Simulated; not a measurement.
Input

```yaml
crystal:
  lattice:
    - [2.9509006248, 0.0, 0.0]
    - [-1.4754503124, 2.5555549051, 0.0]
    - [0.0, 0.0, 5.8838547497]
  atoms:
    - { symbol: Cd, position: [0.3333333333, 0.6666666667, 0.25] }
    - { symbol: Cd, position: [0.6666666667, 0.3333333333, 0.75] }
hamiltonian:
  xc: r2scan
  pseudopotentials:
    kind: paw
    paw:
      Cd: "pseudopotentials/Cd.paw"
basis:
  ecutwfc: 500
  fft_grid_basis: typed
kpoints:
  mp_grid: { grid: [20, 20, 9], shift: [0, 0, 0] }
magnetization:
  spin_polarized: false
scf:
  occupations: { method: fermi_dirac, width: 0.1 }
  lower_state_search: "off"
output:
  stress: true
```

and its output:

```
Engine: dft, aarch64-unknown-linux-gnu
Pseudopotentials: kind: paw
Pseudopotential: Cd, paw, valence charge 20, recommended cutoff 500 eV (meta_gga) 
Functional definition: r2SCAN
  parameter k0 = 0.174
  parameter k1 = 0.065
  parameter a1 = 4.9479
  exchange = r2scan_x(k0 = k0, k1 = k1, a1 = a1)
  correlation = r2scan_c
Crystal: 2 atoms, lattice volume = 44.371 Å³
Basis set: ecut = 500 eV, 1113 PW (Γ), exchange–correlation on 96×96×180 points (64 copies of the dense FFT grid, shifted against one another)
Bands: 24, of which v1, the nominal top of the filled ones, is band 20 counted from 1 (19 counted from 0)
Symmetry: 24 space group operations
Space group: P63/mmc (ITA 194), of the structure as read, at distance tolerance 3.5e-5 Å
k-points: 220 of 3600
Non-local potential: Cd, projectors of the file, l = 0: 3, l = 1: 2, l = 2: 2, l = 3: 1
PAW form: soft (Blöchl's): semilocal exchange-correlation on the pseudo side does not see the compensation charge
PAW frozen core: Cd, regenerated for the run's functional (the file was generated under x = pbe(κ = 0.804, μ = 0.2195149727645171), c = pbe(β = 0.06672455060314922))
PAW one-centre angular grid: Cd, 590 points (default); XC on 160 Gauss nodes
Initial density: superposition of atomic densities (neutral atoms: chi_scale 0, normalization atom), corrected by the library's trained network
Initial wavefunctions: pseudopotential atomic-orbital guess
Functional: x = r2scan, c = r2scan; τ floored in thin density (d = 2e-4 eV/Å³)
SCF iter   1: F=-16536.364837 eV  HF=-16536.362433 eV  |F-HF|=2.40e-3  |Δ(HF+E_count)|=         —  Δρ=6.18e-3  dr2=9.11e-3  dr2_τ=1.31e-2  ethr=1.77e-3  ⟨swp⟩=5.6  Hψ=21009  notcnv=0
SCF iter   2: F=-16536.367427 eV  HF=-16536.368229 eV  |F-HF|=8.02e-4  |Δ(HF+E_count)|=   5.80e-3  Δρ=3.67e-3  dr2=3.35e-3  dr2_τ=5.03e-4  ethr=2.28e-5  ⟨swp⟩=2.0  Hψ=8561  notcnv=0
SCF iter   3: F=-16536.368238 eV  HF=-16536.368154 eV  |F-HF|=8.37e-5  |Δ(HF+E_count)|=   7.49e-5  Δρ=5.22e-4  dr2=1.19e-4  dr2_τ=6.87e-6  ethr=8.37e-6  ⟨swp⟩=2.0  Hψ=8797  notcnv=0
SCF iter   4: F=-16536.368249 eV  HF=-16536.368240 eV  |F-HF|=8.49e-6  |Δ(HF+E_count)|=   8.65e-5  Δρ=1.86e-4  dr2=2.68e-5  dr2_τ=3.20e-7  ethr=2.97e-7  ⟨swp⟩=3.0  Hψ=10715  notcnv=0
SCF iter   5: F=-16536.368256 eV  HF=-16536.368253 eV  |F-HF|=3.55e-6  |Δ(HF+E_count)|=   1.21e-5  Δρ=9.19e-5  dr2=5.59e-6  dr2_τ=4.01e-8  ethr=6.71e-8  ⟨swp⟩=2.1  Hψ=7685  notcnv=0
SCF iter   6: F=-16536.368257 eV  HF=-16536.368256 eV  |F-HF|=5.55e-7  |Δ(HF+E_count)|=   3.72e-6  Δρ=5.04e-5  dr2=1.22e-6  dr2_τ=1.89e-8  ethr=1.40e-8  ⟨swp⟩=2.4  Hψ=8233  notcnv=0
SCF iter   7: F=-16536.368257 eV  HF=-16536.368257 eV  |F-HF|=1.02e-7  |Δ(HF+E_count)|=   8.76e-7  Δρ=1.27e-5  dr2=9.58e-8  dr2_τ=1.77e-9  ethr=2.50e-10  ⟨swp⟩=2.8  Hψ=18816  notcnv=0
SCF 1 converged in 7 iterations: F = -16536.368257 eV  dr2 = 9.58e-8
SCF converged after 7 iterations
Free energy (F): -16536.368257 eV
Harris-Foulkes:  -16536.368257 eV  (|F-HF|=1.02e-7)
Internal energy: -16536.354417 eV  (E = F + TS)
E sigma→0 (E₀):  -16536.361337 eV
Entropy (-TS):   -0.013841 eV (-6.920 meV/atom)
Fermi energy:    14.197950 eV
--- Per-component energies (eV) ---
  E_band       = -857.040766
  E_kinetic    = 1010.787926
  E_local      = -6013.407982  (includes V_loc(G=0)·N_el)
  E_nonlocal   = 65.378958
  E_hartree    = 2827.887876
  E_xc         = -337.830074
  E_vxc        = -494.179898  (∫ρ·V_xc dr)
  E_paw        = -8208.525834  (= ΣΔE_a)
  E_vpaw       = -1116.610518  (= ΣTr[D̂ρ^β])
  E_aug_tail   = 0.000012  (compensation charges beyond the density's cutoff)
  E_vtau       = 35.224812  (kinetic-family band-sum trace: ∫τ·v_τ [+ j·A + Jᵃ·Aᵃ] dr)
  E_ewald      = -5879.515757
  E_core_change = -1.129541  (= ΣΔE_core)
  E_smearing   = -0.013841  (= −TS)
  E_closure    = -0.000000  (closes the sum)
  Σ components = -16536.368257   (vs F -16536.368257, Δ=0.00e0)
--- Stress (GPa, compression-positive) ---
        0.039154      -0.000000       0.000000
        0.000000       0.039154       0.000000
        0.000000       0.000000       0.072643
  P = ⅓ Tr σ = 0.0503 GPa (0.503 kbar)
```

Command:

```sh
dft run input.yaml --threads 2 --pin off --max-ram 5120MiB --backend cpu --events-out ev --progress --plain --runs-dir out
```

On 2 threads of Arm Neoverse V1 (shared host) this took about 12 s of wall time and 24 s of CPU time, with 0.56 GiB at the peak.
